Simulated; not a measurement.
input.yaml

```yaml
crystal:
  lattice:
    - [2.6238184473, 0.0, 0.0]
    - [-1.3119092237, 2.2722934303, 0.0]
    - [0.0, 0.0, 8.5672569852]
  atoms:
    - { symbol: Cu, position: [0.0, 0.0, 0.0] }
    - { symbol: Cu, position: [0.0, 0.0, 0.5] }
    - { symbol: Cu, position: [0.3333333333, 0.6666666667, 0.25] }
    - { symbol: Cu, position: [0.6666666667, 0.3333333333, 0.75] }
hamiltonian:
  xc: revpbe
  pseudopotentials:
    kind: paw
    paw:
      Cu: "pseudopotentials/Cu.paw"
basis:
  ecutwfc: 420
  fft_grid_basis: typed
kpoints:
  mp_grid: { grid: [16, 16, 5], shift: [0, 0, 0] }
magnetization:
  spin_polarized: false
scf:
  occupations: { method: fermi_dirac, width: 0.1 }
  lower_state_search: "off"
output:
  stress: true
  write_density: true
  write_potential: true
  elf: true
  volumetric_format: npy
```

and its output:

```
Engine: dft, aarch64-unknown-linux-gnu
Pseudopotentials: kind: paw
Pseudopotential: Cu, paw, valence charge 19, recommended cutoff 420 eV (normal) 
Functional definition: revPBE
  parameter kappa = 1.245
  parameter beta = 0.06672455060314922
  exchange = pbe_x(kappa = kappa, mu = beta*pi^2/3)
  correlation = pbe_c(beta = beta)
Crystal: 4 atoms, lattice volume = 51.079 Å³
Basis set: ecut = 420 eV, 1019 PW (Γ)
Bands: 46, of which v1, the nominal top of the filled ones, is band 38 counted from 1 (37 counted from 0)
Symmetry: 24 space group operations
Space group: P63/mmc (ITA 194), of the structure as read, at distance tolerance 3.7e-5 Å
k-points: 90 of 1280
Non-local potential: Cu, projectors of the file, l = 0: 3, l = 1: 2, l = 2: 3, l = 3: 1
PAW form: soft (Blöchl's): semilocal exchange-correlation on the pseudo side does not see the compensation charge
PAW frozen core: Cu, regenerated for the run's functional, and the local potential with it (the file was generated under x = pbe(κ = 0.804, μ = 0.2195149727645171), c = pbe(β = 0.06672455060314922))
PAW one-centre angular grid: Cu, 590 points (default); XC on 64 Gauss nodes
Initial density: superposition of atomic densities (neutral atoms: chi_scale 0, normalization atom), corrected by the library's trained network
Initial wavefunctions: pseudopotential atomic-orbital guess
Functional: x = revpbe(κ = 1.245, μ = 0.2195149727645171), c = pbe(β = 0.06672455060314922)
SCF iter   1: F=—  HF=-26515.472080 eV  |F-HF|=—  |Δ(HF+E_count)|=         —  Δρ=6.60e-3  dr2=1.12e-2  ethr=1.77e-3  ⟨swp⟩=5.2  Hψ=12928  notcnv=0  defer=102
SCF iter   2: F=—  HF=-26515.470272 eV  |F-HF|=—  |Δ(HF+E_count)|=   1.81e-3  Δρ=1.02e-3  dr2=2.96e-4  ethr=1.47e-5  ⟨swp⟩=2.1  Hψ=6816  notcnv=0  defer=108
SCF iter   3: F=—  HF=-26515.470286 eV  |F-HF|=—  |Δ(HF+E_count)|=   1.47e-5  Δρ=8.08e-4  dr2=2.08e-4  ethr=3.90e-7  ⟨swp⟩=2.2  Hψ=7204  notcnv=0  defer=108
SCF iter   4: F=—  HF=-26515.470278 eV  |F-HF|=—  |Δ(HF+E_count)|=   8.06e-6  Δρ=9.96e-5  dr2=6.93e-6  ethr=2.73e-7  ⟨swp⟩=2.3  Hψ=5237  notcnv=0  defer=108
SCF iter   5: F=—  HF=-26515.470276 eV  |F-HF|=—  |Δ(HF+E_count)|=   2.36e-6  Δρ=4.37e-5  dr2=1.69e-6  ethr=9.11e-9  ⟨swp⟩=2.0  Hψ=5845  notcnv=0  defer=108
SCF iter   6: F=—  HF=-26515.470276 eV  |F-HF|=—  |Δ(HF+E_count)|=   9.90e-9  Δρ=3.56e-5  dr2=3.50e-7  ethr=2.23e-9  ⟨swp⟩=2.0  Hψ=5611  notcnv=0  defer=108
SCF iter   7: F=-26515.470276 eV  HF=-26515.470276 eV  |F-HF|=5.16e-8  |Δ(HF+E_count)|=   1.19e-7  Δρ=1.01e-5  dr2=6.11e-8  ethr=1.32e-10  ⟨swp⟩=11.2  Hψ=29239  notcnv=0
SCF 1 converged in 7 iterations: F = -26515.470276 eV  dr2 = 6.11e-8
SCF converged after 7 iterations
Free energy (F): -26515.470276 eV
Harris-Foulkes:  -26515.470276 eV  (|F-HF|=5.16e-8)
Internal energy: -26515.424265 eV  (E = F + TS)
E sigma→0 (E₀):  -26515.447270 eV
Entropy (-TS):   -0.046011 eV (-11.503 meV/atom)
Fermi energy:    15.228692 eV
--- Per-component energies (eV) ---
  E_band       = -1538.064101
  E_kinetic    = 1195.491295
  E_local      = -16776.195487  (includes V_loc(G=0)·N_el)
  E_nonlocal   = 1562.797620
  E_hartree    = 7376.408939
  E_xc         = -355.736418
  E_vxc        = -458.358301  (∫ρ·V_xc dr)
  E_paw        = -6671.319646  (= ΣΔE_a)
  E_vpaw       = -1814.623369  (= ΣTr[D̂ρ^β])
  E_aug_tail   = 0.001088  (compensation charges beyond the density's cutoff)
  E_ewald      = -12846.751844
  E_core_change = -0.119813  (= ΣΔE_core)
  E_smearing   = -0.046011  (= −TS)
  E_closure    = 0.000000  (closes the sum)
  Σ components = -26515.470276   (vs F -26515.470276, Δ=0.00e0)
--- Stress (GPa, compression-positive) ---
       -4.562616       0.000000       0.000000
        0.000000      -4.562616       0.000000
        0.000000       0.000000      -4.494535
  P = ⅓ Tr σ = -4.5399 GPa (-45.399 kbar)
--- Band table (eV; the first three rows and the last of 90) ---
  k-point 0: bands = ["-97.2334", "-97.2312", "-97.2235", "-97.2214", "-54.5853", "-54.5495", "-54.5424", "-54.5190", "-54.5190", "-54.5158", "-54.5158", "-54.5077", "-54.5077", "-54.5065", "-54.5045", "-54.5045", "6.4420", "8.4593", "8.4657", "10.6007", "12.2693", "12.2724", "12.4687", "12.4687", "12.4759", "12.4759", "12.4879", "12.6367", "12.6367", "12.6623", "12.6623", "13.0860", "13.0860", "13.3039", "13.3039", "13.4457", "13.4457", "13.7002", "13.7002", "14.4331", "18.6556", "27.0534", "27.0540", "35.8006", "35.8873", "35.8873"]
  k-point 1: bands = ["-97.2333", "-97.2314", "-97.2233", "-97.2215", "-54.5834", "-54.5586", "-54.5333", "-54.5187", "-54.5187", "-54.5162", "-54.5162", "-54.5085", "-54.5073", "-54.5073", "-54.5047", "-54.5047", "6.5283", "7.7746", "9.2067", "10.5447", "12.2984", "12.3402", "12.4714", "12.4796", "12.4796", "12.4886", "12.4886", "12.6184", "12.6184", "12.6431", "12.6431", "13.1083", "13.1083", "13.2763", "13.2763", "13.4832", "13.4832", "13.6816", "13.6816", "14.0004", "19.3126", "24.7914", "29.4435", "35.8492", "35.9546", "35.9546"]
  k-point 2: bands = ["-97.2328", "-97.2321", "-97.2227", "-97.2220", "-54.5778", "-54.5693", "-54.5226", "-54.5181", "-54.5181", "-54.5171", "-54.5171", "-54.5140", "-54.5064", "-54.5064", "-54.5054", "-54.5054", "6.7852", "7.2055", "9.8821", "10.3347", "12.3612", "12.4255", "12.5077", "12.5077", "12.5169", "12.5169", "12.5844", "12.5844", "12.6001", "12.6001", "12.6184", "13.1611", "13.1611", "13.2144", "13.2220", "13.2220", "13.5571", "13.5571", "13.6300", "13.6300", "20.8113", "22.6904", "31.9294", "34.4506", "35.9896", "36.1481"]
  k-point 89: bands = ["-97.2244", "-97.2244", "-97.2166", "-97.2166", "-54.5693", "-54.5684", "-54.5647", "-54.5601", "-54.5569", "-54.5569", "-54.5462", "-54.5455", "-54.5327", "-54.5284", "-54.5257", "-54.5252", "11.5286", "11.5382", "11.5509", "11.5599", "11.7296", "11.7535", "11.7960", "11.8390", "12.2765", "12.3116", "12.3397", "12.3502", "12.9526", "12.9625", "13.2348", "13.2551", "13.5822", "13.6262", "13.7089", "13.7094", "17.4876", "17.7881", "19.0703", "19.1747", "19.3711", "19.7045", "21.3639", "21.9461", "23.0066", "23.4852"]
```

Launched by

```sh
dft run input.yaml --threads 2 --pin off --max-ram 5120MiB --backend cpu --events-out ev --progress --plain --runs-dir out
```

On 2 threads of Arm Neoverse V1 (shared host) this took about 6.9 s of wall time and 13 s of CPU time.
